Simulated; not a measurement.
## Slab of hcp Ge (11-20), 3 layers

The slab is cut from the hcp crystal, which needn't be the stable phase, as relaxed on PAW files (19.31 Å³/atom), with 16 Å of vacuum and a dipole correction:

```xyz
6
Lattice="5.2102 0.0000 0.0000 0.0000 4.9289 0.0000 0.0000 0.0000 19.0081" Properties=species:S:1:pos:R:3 pbc="T T T"
Ge    1.7367    3.6966    8.0000
Ge    3.4735    1.2322    8.0000
Ge    4.3418    3.6966    9.5040
Ge    0.8684    1.2322    9.5040
Ge    1.7367    3.6966   11.0081
Ge    3.4735    1.2322   11.0081
```

Computed with an electronic-structure code; functional PBE, scalar-relativistic. Settings: a Γ-centred 8×8×1 k mesh, Fermi–Dirac smearing of 0.05 eV, no spin polarisation. Methods: LAPW: all electrons, basis error target 1 meV/atom; PAW: frozen-core files, cutoff 420 eV.

The bulk energy comes from a cell in the slab's orientation on a 8×8×14 mesh. The surface energy is (E(slab) − N·E(bulk))/2A at zero smearing, the mean of both faces; thin slabs carry quantum-size effects.

Real surfaces of this kind reconstruct, which a 1×1 cell forbids.

Q: As cut, the LAPW slab lies 1.557 eV above 6 atoms of bulk. What surface energy is that?

A: Over two faces of 25.68 Å² it is 30.3 meV/Å², and times 16.02 J/m² per eV/Å² that gives γ = 0.486 J/m².

```json
{"method": "LAPW", "γ as cut (J/m²)": "0.486", "γ relaxed (J/m²)": "?", "Φ as cut (eV)": "4.21", "Φ relaxed (eV)": "?"}
```

Q: Fill in "γ relaxed (J/m²)" for the row "LAPW".

A: 0.303.

Q: Fill in "Φ relaxed (eV)" for the row "LAPW".

A: 4.68.

Q: How do the spacings between the planes relax?

A: From the bottom face up: d12 -10.6 % of 1.504 Å, d23 -10.6 % of 1.504 Å.

Timing: 6 timed runs behind this (inputs of 4 to 6 atoms) took 15 s to 7.8 min of wall time each (median 2.2 min), on 2 threads of Arm Neoverse V1. Launch command: `dft run input.yaml --threads 2 --pin off --max-ram 4096MiB --backend cpu --events-out ev --progress --plain --runs-dir out`. The hosts were shared, so the times are rough. The program was a development build.
